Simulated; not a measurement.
**What DFT gives for LaAu**

```
Au La
1.0
     5.75154    0.00000    0.00000
     0.00000    5.75154    0.00000
     0.00000    0.00000    5.75154
Au La
4 4
Direct
  0.15000 0.15000 0.15000
  0.35000 0.85000 0.65000
  0.65000 0.35000 0.85000
  0.85000 0.65000 0.35000
  0.84400 0.84400 0.84400
  0.65600 0.15600 0.34400
  0.34400 0.65600 0.15600
  0.15600 0.34400 0.65600
```

The numbers come from plane-wave PAW DFT: PBE, no spin polarisation, 420 eV, 6×6×6 Γ-centred k points, fermi-dirac occupations (width 0.1 eV). Nothing was relaxed.

(1) Metal or insulator?

(2) Is it stable against the elements?

(3) Which atom feels the largest force, and which way?

(4) What does the stress say?

(5) Which element gives electrons and which takes them?

Origin: a known structure type with other elements, at an estimated volume, so it need not be a known compound. Caveats: f levels without a U or exact exchange are poorly placed.

Results:

(1) It is a metal, with about 8.9 states/eV a cell as the mean within 0.25 eV of the Fermi level, mostly La d (69 %).

(2) -0.47 eV an atom against the elements' usual phases (free molecules for gases, crystals otherwise, with no correction for O₂ or N₂), so it is bound against them; other compounds may still compete. Relaxing would lower it.

(3) The largest is on La8 (and as large on other atoms): 0.62 eV/Å, components (0.36, -0.36, 0.36). It makes 180° with the line to a nearest neighbour, Au4 at 3.05 Å, pointing away from it.

(4) The pressure is 13.0 GPa (compression positive), so with the atoms held at these fractions the cell would first expand.

(5) Bader charges in e: La +1.18, Au -1.18. In the mean La gives up most and Au takes most.

The run behind this (8 atoms in its input) took 2.7 min (wall time) on one thread (processor not recorded). The program was a development build.
